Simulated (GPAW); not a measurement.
The system is CuO.

```
CELL_PARAMETERS angstrom
2.83633 0.00000 0.00000
-1.41816 2.45633 0.00000
0.00000 0.00000 2.76811
ATOMIC_POSITIONS crystal
Cu 0.00000 0.00000 0.00000
O 0.66667 0.33333 0.50000
```

Measurements of this composition are mostly on another form, of space group No. 15.

| Property | Result |
| --- | --- |
| Program | GPAW 26.7.0 |
| Task | relaxation of cell and atoms |
| Functional | OLYP |
| Dispersion | D4 |
| Potentials or basis | PAW data sets generated in the run's folder for this functional |
| Cutoff | 800 eV |
| Basis | pw |
| k mesh | 8 × 8 × 7 |
| Occupations | fermi-dirac, width 0.05 eV |
| Spin | no spin polarisation |

At the start: pressure -8.2 GPa; volume 9.64 Å³/atom.

Task: How do energy, volume and symmetry change on relaxing?

Result: Over 8 steps the energy falls by 15.2 meV/atom and the volume is 9.21 Å³/atom (-4.5 %); space group P-6m2 (No. 187, to 0.05 Å).

The path:
| step | energy change (eV) | largest force (eV/Å) | pressure (GPa) | volume (Å³) |
| --- | --- | --- | --- | --- |
| 1 | 0.0000 | 0.0000 | -8.20 | 19.29 |
| 2 | -0.0111 | 0.0000 | -6.58 | 19.08 |
| 3 | -0.0285 | 0.0000 | 1.12 | 18.27 |
| 4 | -0.0290 | 0.0000 | 0.49 | 18.33 |
| 5 | -0.0295 | 0.0000 | 0.05 | 18.38 |
| 6 | -0.0303 | 0.0000 | -0.33 | 18.44 |
| 7 | -0.0304 | 0.0000 | -0.22 | 18.44 |
| 8 | -0.0303 | 0.0000 | -0.04 | 18.42 |

Final structure:
```yaml
crystal:
  lattice:
    - [2.82162, 0.00000, 0.00000]
    - [-1.41081, 2.44360, 0.00000]
    - [0.00000, 0.00000, 2.67199]
  atoms:
    - { symbol: Cu, position: [0.00000, 0.00000, 0.00000] }
    - { symbol: O, position: [0.66667, 0.33333, 0.50000] }
```

Caveat: with this Cu data set, volumes or pressures lay over 1.5 % or 2 GPa off other programs in two to four cells of ten; the real-space grid changes only in steps as the cell moves; an odd number of electrons without spin polarisation forces a metal; a magnetic or distorted state may lie lower; the run has no spin polarisation; pairwise dispersion overbinds metals, which lowers pressure and volume.

The OLYP+D4 cell relaxation behind this (2 atoms in its input) took 2.7 min of wall time on one thread of Arm Neoverse V1. The host was shared with other jobs, which can slow a run.
